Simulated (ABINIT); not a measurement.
The system is TiP.

```
Ti P
1.0
     0.00000    2.77530    2.77530
     2.77530    0.00000    2.77530
     2.77530    2.77530    0.00000
Ti P
1 1
Direct
  0.50000 0.50000 0.50000
  0.25000 0.25000 0.25000
```

The cell was built by a generator and needn't be a form met in nature.

Base run:

| Item | Value |
| --- | --- |
| Program | ABINIT 10.8.3 (patched build) |
| Functional | PW91 |
| Potentials or basis | PseudoDojo NC SR PBE v0.5 standard |
| Cutoff | 1034 eV |
| k mesh | 6 × 6 × 6 |
| Occupations | fermi-dirac, width 0.05 eV |
| Spin | no spin polarisation |

Its results: band gap on the k mesh none (metal or under the smearing width); pressure -0.1 GPa.

Q: The run is repeated on the same cell with these changes: functional from PW91 to PBEsol; potentials or basis from PseudoDojo NC SR PBE v0.5 standard to unnamed-code PAW PBE default generated set, frozen core; cutoff from 1034 eV to 419 eV. What comes out?

A: Band gap on the k mesh none (metal or under the smearing width); pressure -2.8 GPa.

Caveats: this build's PW91 may differ from other programs' (some runs); the potentials were made for another functional, which shifts forces and pressure (some runs); the PAW data sets were made with another functional, which shifts forces and pressure a little (some runs).

Not every run made on this cell is shown here.

Wall time of the runs with 2 atoms in the input: PW91 single point, 27 s on one thread of Arm Neoverse V1; PBEsol single point, 30 s on one thread of Intel Xeon 6975P-C (Granite Rapids). Launch command: `abinit run.abi > log 2>&1`. The times give a sense of scale, and aren't a controlled comparison. The hosts were shared, so the times are rough.
